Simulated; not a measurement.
# Si2Mo: pressure up to the limit of the methods

The task here is to estimate one member of a computed series from the others.

Method: DFT r²SCAN, with the methods named in each step.

## The starting structure

Symmetry: I4/mmm, No. 139, tetragonal system. Conventional cell: a = 3.202 Å, b = 3.202 Å, c = 7.819 Å, α = 90.00°, β = 90.00°, γ = 90.00°. Around Mo (site symmetry 4/mmm) lie 10 Si at 2.60 to 2.62 Å. Si (site symmetry 4mm) is surrounded by 5 Si at 2.58 to 2.63 Å and 5 Mo at 2.60 to 2.62 Å.

Coordinates:

```xyz
3
Lattice="-1.6008 1.6008 3.9096 1.6008 -1.6008 3.9096 1.6008 1.6008 -3.9096" Properties=species:S:1:pos:R:3 pbc="T T T"
Mo    0.0000    0.0000    0.0000
Si    0.0000    0.0000    2.6216
Si    0.0000    0.0000   -2.6216
```

Whether this phase is the stable one at these pressures isn't tested.

Atoms are numbered in the order of the input: Mo1, Si2, Si3.

The first run:

The input, input.yaml:

```yaml
crystal:
  lattice:
    - [-1.6007911199, 1.6007911199, 3.9095913888]
    - [1.6007911199, -1.6007911199, 3.9095913888]
    - [1.6007911199, 1.6007911199, -3.9095913888]
  atoms:
    - { symbol: Mo, position: [0.0, 0.0, 0.0] }
    - { symbol: Si, position: [0.3352767861, 0.3352767861, 0.0] }
    - { symbol: Si, position: [-0.3352767861, -0.3352767861, 0.0] }
kpoints:
  mp_grid: { grid: [14, 14, 14] }
  band_path:
    path:
      - [0.0, 0.0, 0.0]
      - [0.0, 0.0, 0.5]
      - [0.25, 0.25, 0.25]
      - [0.0, 0.5, 0.0]
      - [0.0, 0.0, 0.0]
      - [0.5, 0.5, -0.5]
      - [0.291912793, 0.708087207, -0.291912793]
      - [-0.291912793, 0.291912793, 0.291912793]
      - [0.0, 0.0, 0.0]
    npoints: 14
scf:
  occupations: { method: fermi_dirac, width: 0.1 }
hamiltonian:
  xc: r2scan
  pseudopotentials: { kind: all_electron, lapw: { basis_error: 0.001 } }
output:
  forces: true
  stress: true
  eigenvalues: true
  populations: true
  dos: { projected: true, de: 0.2, e_range: [-14, 8] }
```

Launch:

```sh
dft run input.yaml --threads 1 --pin off --max-ram 3072MiB --backend cpu --events-out ev --progress --plain --runs-dir out
```

Among the steps run: The reference volume, LAPW; Volume scaled by 1, crystal datasets; Volume scaled by 0.94, LAPW; Volume scaled by 0.88, LAPW; Volume scaled by 0.8, LAPW; Volume scaled by 0.72, LAPW; Volume scaled by 0.62, LAPW; Volume scaled by 0.62, crystal datasets.

One of the session's tables, all rows but one given; the rest of the session is left out.

 The rows PAW, 0.62 and PAW (partial_waves polarizable), 0.62 agree to the last digit and may rest on the same set-up.

| method | volume over the first | volume (Å³/atom) | pressure (GPa) | largest force (eV/Å) |
| --- | --- | --- | --- | --- |
| LAPW | 1 | 13.358 | 0.01 | 0.001 |
| LAPW | 0.94 | ? | ? | ? |
| LAPW | 0.88 | 11.755 | 36.76 | 0.001 |
| LAPW | 0.8 | 10.686 | 78.55 | 0.001 |
| LAPW | 0.72 | 9.618 | 143.81 | 0.000 |
| LAPW | 0.62 | 8.282 | 282.18 | 0.009 |
| PAW | 1 | 13.358 | 0.01 | 0.000 |
| PAW | 0.94 | 12.556 | 15.43 | 0.000 |
| PAW | 0.88 | 11.755 | 36.79 | 0.000 |
| PAW | 0.8 | 10.686 | 78.66 | 0.001 |
| PAW | 0.72 | 9.618 | 144.06 | 0.004 |
| PAW | 0.62 | 8.282 | 282.80 | 0.001 |
| PAW (partial_waves polarizable) | 0.62 | 8.282 | 282.80 | 0.001 |
| crystal datasets | 1 | 13.358 | 0.01 | 0.001 |
| crystal datasets | 0.62 | 8.282 | 282.17 | 0.009 |

**Question.** Estimate the row for LAPW, 0.94.

The run gave: volume (Å³/atom): 12.556; pressure (GPa): 15.43; largest force (eV/Å): 0.001.

Limits of these values: Rows by PAW come from runs of the same series that aren't printed here. Warnings in the runs' records: crystal datasets made.

Cost: 21 timed runs behind this (inputs of 3 atoms) needed 21 s to 3.5 min of wall time each (median 2.1 min), on one thread of Intel Xeon at 2.5 GHz (Skylake/Cascade Lake). The hosts were shared, so the times are rough. The program was a development build.
